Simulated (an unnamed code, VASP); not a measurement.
## C61N2 (N-V-N): VASP beside the unnamed code

One calculation is typed for both programs; each brings its own data sets. How far apart do they land? The cell is taken from a series of runs on this material, whose earlier steps may have relaxed, scaled, displaced or heated it; both programs get it as it stands.

Main program and level: unnamed code; plane waves, with VASP 6.6.1 beside it; r2SCAN.

**1. Set-up**

The cell holds 63 atoms: 61 C and 2 N. Its edges and angles: a = 7.120 Å, b = 7.120 Å, c = 7.120 Å, α = 90.0°, β = 90.0°, γ = 90.0°. It derives from C (C (Fd-3m)). Nearest the centre at fractional (0.500, 0.500, 0.500): C58 at 1.63 Å, C36 at 1.63 Å, N63 at 1.69 Å, N62 at 1.69 Å, C55 at 2.44 Å, C32 at 2.44 Å, C57 at 2.50 Å, C49 at 2.50 Å.

As a file:

```xyz
63
Lattice="7.1203 0.0000 0.0000 0.0000 7.1203 0.0000 0.0000 0.0000 7.1203" Properties=species:S:1:pos:R:3 pbc="T T T"
C     7.1197    7.1177    0.0023
C     0.0089    1.7834    1.7884
C     1.7813    0.0137    1.7864
C     1.7813    1.7814    0.0186
C     0.8949    0.8936    0.8985
C     0.9092    2.6880    2.6929
C     2.6782    0.9090    2.6965
C     2.6782    2.6915    0.9139
C     7.1161    7.1177    3.5625
C     7.1165    1.7704    5.3497
C     1.7813    7.1014    5.3386
C     1.7789    1.7807    3.6077
C     0.8825    0.8733    4.4576
C     0.8825    2.6625    6.2467
C     2.6720    0.8753    6.2447
C     7.1161    3.5575    0.0023
C     7.1165    5.3447    1.7753
C     1.7789    3.6028    1.7857
C     1.7813    5.3337    7.1063
C     0.8825    4.4526    0.8783
C     0.8825    6.2418    2.6674
C     2.6719    6.2398    0.8802
C     0.0022    3.5575    3.5625
C     0.0090    5.3317    5.3366
C     1.7788    3.5123    5.3393
C     1.7789    5.3344    3.5172
C     0.9092    4.4271    4.4321
C     0.8949    6.2215    6.2264
C     2.6782    4.4236    6.2110
C     2.6782    6.2061    4.4285
C     3.5560    7.1177    0.0023
C     3.5578    1.8308    1.8357
C     5.3340    7.1162    1.7848
C     5.3340    1.7799    0.0007
C     4.4559    0.8938    0.8987
C     4.5504    2.6411    2.6460
C     6.2399    0.8810    2.6766
C     6.2399    2.6717    0.8859
C     3.5607    7.1177    3.5625
C     3.5182    1.7773    5.3428
C     5.3340    7.1193    5.3402
C     5.3390    1.7923    3.5641
C     4.4346    0.8993    4.4470
C     4.4346    2.6730    6.2208
C     6.2272    0.8855    6.2346
C     6.2395    2.6627    4.4573
C     3.5607    3.5575    0.0023
C     3.5182    5.3379    1.7822
C     5.3390    3.5591    1.7973
C     5.3340    5.3352    0.0039
C     4.4346    4.4421    0.9042
C     4.4346    6.2158    2.6780
C     6.2395    4.4524    2.6677
C     6.2272    6.2296    0.8904
C     3.5578    5.2843    5.2892
C     5.3390    3.5560    5.3277
C     5.3390    5.3228    3.5609
C     4.5504    4.4740    4.4790
C     4.4559    6.2213    6.2263
C     6.2399    4.4434    6.2390
C     6.2399    6.2341    4.4484
N     2.5864    2.5808    4.5392
N     2.5864    4.5343    2.5858
```

**2. VASP: single point, r2SCAN**

With cell and atoms fixed, the geometry can't cause a difference; cores, projectors, grids and the points listed under the comparison can.

Lines of VASP's logs that name or quote its potential files are left out.

INCAR reads:

```
SYSTEM = C61N2
PREC = Accurate
ENCUT = 580
EDIFF = 1E-06
NELM = 120
ISMEAR = -1
SIGMA = 0.01
LREAL = Auto
ALGO = Normal
METAGGA = R2SCAN
LASPH = .TRUE.
NBANDS = 171
LORBIT = 11
LWAVE = .FALSE.
LCHARG = .FALSE.
ISIF = 2
GGA_COMPAT = .FALSE.
EFERMI = MIDGAP
LMIXTAU = .TRUE.
```

POSCAR reads:

```
C61N2
1.0
    7.1203460415      0.0000000000      0.0000000000
    0.0000000000      7.1203460415      0.0000000000
    0.0000000000      0.0000000000      7.1203460415
C N
61 2
Direct
    0.9999137252      0.9996309526      0.0003249345
    0.0012558049      0.2504686265      0.2511610702
    0.2501729193      0.0019260171      0.2508829025
    0.2501724065      0.2501874663      0.0026173259
    0.1256782862      0.1255020770      0.1261945469
    0.1276847750      0.3775070518      0.3782003131
    0.3761368941      0.1276635108      0.3786966685
    0.3761369740      0.3780056522      0.1283549369
    0.9994040046      0.9996305976      0.5003257989
    0.9994660871      0.2486355892      0.7513200588
    0.2501740470      0.9973355012      0.7497700786
    0.2498281274      0.2500904320      0.5066810065
    0.1239449741      0.1226498603      0.6260312487
    0.1239447746      0.3739255328      0.8773046812
    0.3752560765      0.1229267140      0.8770282048
    0.9994034631      0.4996314904      0.0003259756
    0.9994655219      0.7506268098      0.2493301113
    0.2498265899      0.5059871872      0.2507827616
    0.2501736224      0.7490772509      0.9980323949
    0.1239445466      0.6253374986      0.1233447322
    0.1239450879      0.8766110418      0.3746206732
    0.3752547988      0.8763354255      0.1236238516
    0.0003091511      0.4996301467      0.5003253989
    0.0012577476      0.7487929230      0.7494884834
    0.2498262190      0.4932751686      0.7498675941
    0.2498282407      0.7491724770      0.4939702743
    0.1276846870      0.6217562919      0.6224512465
    0.1256800430      0.8737602139      0.8744548060
    0.3761383620      0.6212571189      0.8722941229
    0.3761384193      0.8716005932      0.6219516628
    0.4994134377      0.9996309470      0.0003254971
    0.4996616791      0.2571196395      0.2578132658
    0.7491156593      0.9994121829      0.2506664333
    0.7491155103      0.2499730319      0.0001051006
    0.6258016457      0.1255223392      0.1262155776
    0.6390664935      0.3709234439      0.3716171510
    0.8763517795      0.1237280262      0.3759078797
    0.8763514836      0.3752136339      0.1244231432
    0.5000677354      0.9996331141      0.5003252712
    0.4941000562      0.2496021912      0.7503556373
    0.7491152051      0.9998515000      0.7499851493
    0.7498280844      0.2517198318      0.5005470106
    0.6228126573      0.1262982374      0.6245484270
    0.6228118429      0.3754088045      0.8736586845
    0.8745597255      0.1243553139      0.8755996348
    0.8762866042      0.3739599012      0.6259942197
    0.5000680486      0.4996312051      0.0003260131
    0.4941000357      0.7496626750      0.2502976951
    0.7498261244      0.4998548981      0.2524170303
    0.7491157604      0.7492901280      0.0005460321
    0.6228124169      0.6238550851      0.1269927301
    0.6228119071      0.8729664995      0.3761033413
    0.8762861787      0.6253012216      0.3746547571
    0.8745597261      0.8749064268      0.1250504924
    0.4996659678      0.7421415939      0.7428355982
    0.7498282684      0.4994073928      0.7482348725
    0.7498300961      0.7475444366      0.5001042594
    0.6390734059      0.6283446524      0.6290373827
    0.6258031397      0.8737420514      0.8744376070
    0.8763520725      0.6240483885      0.8762281592
    0.8763517358      0.8755333218      0.6247441386
    0.3632370672      0.3624589190      0.6374989502
    0.3632391555      0.6368026248      0.3631548461
```

KPOINTS reads:

```
Automatic mesh
0
Gamma
1 1 1
0 0 0
```

PAW data sets: C and N (PBE family, release 64).

Started as:

```console
> export OMP_NUM_THREADS=3
> mpirun -np 1 vasp_gam
```

Numbers of over 12 decimals in the logs are rounded to 6 here.

Log:

```text
[banner, memory and clock lines left out]
running    1 mpi-ranks, on    1 nodes
[...]
Offloading initialized ...    1 GPUs detected
[...]
|                                                                             |
|               ----> ADVICE to this user running VASP <----                  |
|                                                                             |
|     You enforced a specific xc type in the INCAR file but a different       |
|     [... a line on the potential file left out ...]
|     I HOPE YOU KNOW WHAT YOU ARE DOING!                                     |
|                                                                             |

 LDA part: xc-table for (None), standard interpolation
 POSCAR, INCAR and KPOINTS ok, starting setup
[...]
entering main loop
       N       E                     dE             d eps       ncg     rms          rms(c)
DAV:   1     0.200148984268E+04    0.20015E+04   -0.17156E+05   342   0.174E+03
DAV:   2    -0.482280595350E+03   -0.24838E+04   -0.23054E+04   460   0.379E+02
DAV:   3    -0.677572980692E+03   -0.19529E+03   -0.19220E+03   420   0.104E+02
DAV:   4    -0.682321236256E+03   -0.47483E+01   -0.47264E+01   428   0.175E+01
[...]
DAV:  13    -0.607174334860E+03   -0.46116E-05   -0.27227E-05   420   0.162E-02    0.113E-02
DAV:  14    -0.607174338026E+03   -0.31666E-05   -0.66145E-06   404   0.697E-03    0.558E-03
DAV:  15    -0.607174338282E+03   -0.25529E-06   -0.36045E-07   228   0.178E-03
   1 F= -.60717434E+03 E0= -.60717434E+03  d E =0.000000E+00
```

Parts of OUTCAR (step 2):

```text
  Total       11.9056355     -0.2929049     -0.2929049      0.0000000    -11.2381858      0.0000000
  in kB       52.8396416     -1.2999717     -1.2999717      0.0000000    -49.8773635      0.0000000
  external PRESSURE =      16.7465661 kB  Pullay stress =       0.0000000 kB

 POSITION                                       TOTAL-FORCE (eV/Angst)
 -----------------------------------------------------------------------------------
      7.11973      7.11772      0.00231        -0.000306      0.000000     -0.000000
      0.00894      1.78342      1.78835        -0.000701      0.004456      0.004456
      1.78132      0.01371      1.78637         0.005515      0.000356      0.004352
      1.78131      1.78142      0.01864         0.005515      0.004352      0.000356
      0.89487      0.89362      0.89855        -0.002004     -0.002545     -0.002545
      0.90916      2.68798      2.69292         0.004259     -0.007233     -0.007233
      2.67822      0.90901      2.69645        -0.002513     -0.001636     -0.006413
      2.67823      2.69153      0.91393        -0.002513     -0.006413     -0.001636
      7.11610      7.11772      3.56249         0.000314      0.000000     -0.000000
      7.11654      1.77037      5.34966        -0.000159      0.001316     -0.001316
      1.78133      7.10137      5.33862         0.005515     -0.000356     -0.004352
      1.77886      1.78073      3.60774        -0.008578     -0.004954     -0.035221
      0.88253      0.87331      4.45756        -0.003428     -0.004305      0.005033
      0.88253      2.66248      6.24671        -0.003428     -0.005033      0.004305
[...]
-----------------------------------------------------------------------------------
    total drift:                                0.024046     -0.068222      0.155080

  FREE ENERGIE OF THE ION-ELECTRON SYSTEM (eV)
  ---------------------------------------------------
  free  energy   TOTEN  =      -607.1743382816 eV

  energy  without entropy=     -607.1743382816  energy(sigma->0) =     -607.17433828

[... 3 further parts left out ...]
[key lines of the parts left out:]
E-fermi :  11.1297
```

The run ends at a pressure of 1.67 GPa, with forces up to 0.040 eV/Å.

[end of part 1 of 2]

[Lines on the potential files, build, host, timing and source positions are cut from VASP's logs without a mark.]

[Logs are printed without paths, hosts, clocks, repeated set-up lines and the standing remarks that a program may print on its own settings, such as how far it seeks lower states.]

[Hosts, paths, dates, database ids (printed as entryN), source tags and the programs' standing remarks are cut or masked in the printed files.]

[VASP runs that did not converge can be left out without a line of their own.]
